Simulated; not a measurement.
Method: DFT PBE+D3(BJ), scalar-relativistic, plane waves, PAW. All cells share a 420 eV cutoff and Γ-centred k meshes spaced at most about 0.3 Å⁻¹ (about 0.25 or finer for metals, 2π included). Collinear spin in cells that started with moments and kept them past the coarse steps, no spin elsewhere.

All energies are static (0 K, no zero-point motion). All come from trial cells, and lower structures may exist.

Question: These unrelaxed guesses for HClF₂ are each relaxed within their symmetry. Order them by the energy at which they end, lowest first.
1.

```
H Cl F
1.0
     2.85569    0.00000    0.00000
    -1.42785    2.47310    0.00000
     0.00000    0.00000    7.76184
H Cl F
1 1 2
Cartesian
  0.0000 0.0000 3.8809
  1.4278 0.8244 0.0000
  1.4278 0.8244 2.4062
  1.4278 0.8244 5.3557
```

2.

```
H Cl F
1.0
     3.20843    0.00000    0.00000
     0.00000    3.29912    0.00000
     0.00000    0.00000    5.75192
H Cl F
1 1 2
Direct
  0.00000 0.00000 0.00000
  0.50000 0.50000 0.50000
  0.00000 0.50000 0.74049
  0.00000 0.50000 0.25951
```

3.

```
H Cl F
1.0
     3.62835    0.00000    0.00000
    -1.81417    3.14224    0.00000
     0.00000    0.00000    4.60212
H Cl F
1 1 2
Direct
  0.00000 0.00000 0.00000
  0.00000 0.00000 0.50000
  0.33333 0.66667 0.27030
  0.66667 0.33333 0.72970
```

4.

```
H Cl F
1.0
     3.62859    0.00000    0.00000
    -1.81430    3.14245    0.00000
     0.00000    0.00000    6.21430
H Cl F
1 1 2
Cartesian
  0.0000 0.0000 3.1071
  0.0000 0.0000 0.0000
  0.0000 0.0000 1.7166
  0.0000 0.0000 4.4977
```

Answer: 4 (ends in P6/mmm, 0 meV/atom), 2 (ends in Pmmm, 0.51 eV/atom), 1 (ends in P-6m2, 0.73 eV/atom), 3 (ends in P-3m1, 0.84 eV/atom).

With hydrogen, zero-point motion can shift such differences by 10 meV/atom or more. Another magnetic order may lie lower. Cells relaxed within their symmetry can be saddle points. Some candidate types were left out of the draw beforehand, so a known form may be missing.

Cost: 4 of the runs behind this (PBE+D3(BJ) cell relaxation; inputs of 4 atoms) took 48 s to 3 min of wall time each, on one thread of Arm Neoverse V2. Launch command: `dft run input.yaml --threads 1 --pin off --max-ram 2560MiB --backend cpu --events-out ev --progress --plain --runs-dir out`. The hosts were shared, so the times are rough. The program was a development build.
